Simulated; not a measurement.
# ThTe (CsCl type): a single-point run

Wanted: a converged single-point run for ThTe (CsCl type), and a check of what comes out. The structure is shown as the input types it.

Method: DFT PBE, scalar-relativistic, plane waves, PAW.

### Step 1. The system as given

Symmetry: Pm-3m, No. 221, cubic system. Conventional cell: a = 3.827 Å, b = 3.827 Å, c = 3.827 Å, α = 90.00°, β = 90.00°, γ = 90.00°. Th (site symmetry m-3m) is surrounded by 8 Te at 3.31 Å. Te (site symmetry m-3m) is surrounded by 8 Th at 3.31 Å.

As a file:

```cif
data_structure
_symmetry_space_group_name_H-M 'P 1'
_symmetry_Int_Tables_number 1
_cell_length_a 3.8270
_cell_length_b 3.8270
_cell_length_c 3.8270
_cell_angle_alpha 90.000
_cell_angle_beta 90.000
_cell_angle_gamma 90.000
_cell_volume 56.05
loop_
_atom_site_label
_atom_site_type_symbol
_atom_site_fract_x
_atom_site_fract_y
_atom_site_fract_z
_atom_site_occupancy
Th1 Th 0.00000 0.00000 0.00000 1
Te1 Te 0.50000 0.50000 0.50000 1
```

### Step 2. The run

The input, input.yaml:

```yaml
crystal:
  lattice:
    - [3.8270006763, 0.0, 0.0]
    - [0.0, 3.8270006763, 0.0]
    - [0.0, 0.0, 3.8270006763]
  atoms:
    - { symbol: Th, position: [0.0, 0.0, 0.0] }
    - { symbol: Te, position: [0.5, 0.5, 0.5] }
basis:
  ecutwfc: 420
  ecutrho_ratio: 4
kpoints:
  mp_grid: { grid: [6, 6, 6] }
  KSPACING: 400
hamiltonian:
  xc: pbe
scf:
  occupations: { method: gaussian, width: 0.05 }
  max_iter: 80
output:
  forces: true
  stress: true
```

Launch:

```bash
$ dft run input.yaml --threads 4 --pin off --max-ram 6144MiB --backend cpu --events-out ev --progress --plain --runs-dir out
```

The log of the run:

```text
Error: YAML parse error: error: line 14 column 3: unknown field `KSPACING`, expected one of mp_grid, list, band_path, initial_grid, further_shifts
  --> <input>:14:3
   |
12 | kpoints:
13 |   mp_grid: { grid: [6, 6, 6] }
14 |   KSPACING: 400
   |   ^ unknown field `KSPACING`, expected one of mp_grid, list, band_path, initial_grid, further_shifts
15 | hamiltonian:
16 |   xc: pbe
   |
```

It took 0.02 s on 4 threads of Intel Xeon 6975P-C (Granite Rapids), shared host; peak memory 0.028 GiB.

### Step 3. What went wrong

The program refused the input before any cycle. Its message: «line 14 column 3: unknown field `KSPACING`, expected one of mp_grid, list, band_path, initial_grid, further_shifts»

In the input, kpoints.KSPACING is 400. A setting was typed under another program's name, or in the wrong section.

The cure: delete kpoints.KSPACING.

### Step 4. The mended run

Besides the cure, the input differs in scf.max_iter, output requests.

input.yaml: that of step 2 with these lines changed.

```diff
@@ -13,3 +13,2 @@
   mp_grid: { grid: [6, 6, 6] }
-  KSPACING: 400
 hamiltonian:
@@ -18,3 +17,2 @@
   occupations: { method: gaussian, width: 0.05 }
-  max_iter: 80
 output:
@@ -22 +20,2 @@
   stress: true
+  eigenvalues: true
```

Launch:

```bash
$ dft run input.yaml --threads 4 --pin off --max-ram 6144MiB --backend cpu --events-out ev --progress --plain --runs-dir out
```

The main lines of its log:

```text
[...]
Basis set: ecut = 420 eV, 1045 PW (Γ), exchange–correlation on 54×54×54 points (8 copies of the dense FFT grid, shifted against one another)
[...]
k-points: 20 of 216
[...]
SCF iter   1: F=—  HF=-20215.860920 eV  |F-HF|=—  |Δ(HF+E_count)|=         —  Δρ=6.17e-3  dr2=1.90e-2  ethr=1.77e-3  ⟨swp⟩=5.5  Hψ=1633  notcnv=0
preconditioner: auto → Resta (q_TF=auto, 2.430 Å⁻¹)  ε∞=4.2  [insulator: Δε(μ)=0.535 eV  Ē_g=11.030 eV  σ=0.050 eV  W_gap=1.00  n_scr=18 (ndim 8)  ℏωp=19.8 eV  f_vac=0.000  D(μ)=0.00/eV (n_scr^D=0)  ε∞_Penn≈4.2]
SCF iter   2: F=—  HF=-20215.857427 eV  |F-HF|=—  |Δ(HF+E_count)|=   3.49e-3  Δρ=3.40e-3  dr2=5.74e-3  ethr=6.80e-5  ⟨swp⟩=2.5  Hψ=784  notcnv=0  defer=4
[...]
SCF iter   5: F=—  HF=-20215.856544 eV  |F-HF|=—  |Δ(HF+E_count)|=   2.25e-5  Δρ=3.70e-5  dr2=3.88e-7  ethr=4.67e-8  ⟨swp⟩=2.1  Hψ=506  notcnv=0  defer=4
SCF iter   6: F=-20215.856544 eV  HF=-20215.856544 eV  |F-HF|=2.93e-8  |Δ(HF+E_count)|=   8.15e-8  Δρ=7.40e-6  dr2=1.98e-8  ethr=3.57e-10  ⟨swp⟩=7.6  Hψ=1906  notcnv=0
[...]
SCF converged after 6 iterations
Free energy (F): -20215.856544 eV
[...]
E sigma→0 (E₀):  -20215.856544 eV
Fermi energy:    15.685714 eV
[...]
  P = ⅓ Tr σ = 1.4285 GPa (14.285 kbar)
[...]
```

Run time: 0.37 s. Hardware: 4 threads of Intel Xeon 6975P-C (Granite Rapids), shared host; peak memory 0.41 GiB.

### Step 5. Outcome

| quantity | value |
| --- | --- |
| first try | refused |
| cause | a key that the program doesn't have there |
| second try | converged, 6 SCF cycles |
| energy (zero set by the potentials) | -20215.8565 eV |
| pressure | 1.43 GPa |
| gap on the mesh | none (metal on this mesh) |
| largest force | 0.000 eV/Å |

**Reading.** The mended input goes through in 6 SCF cycles.
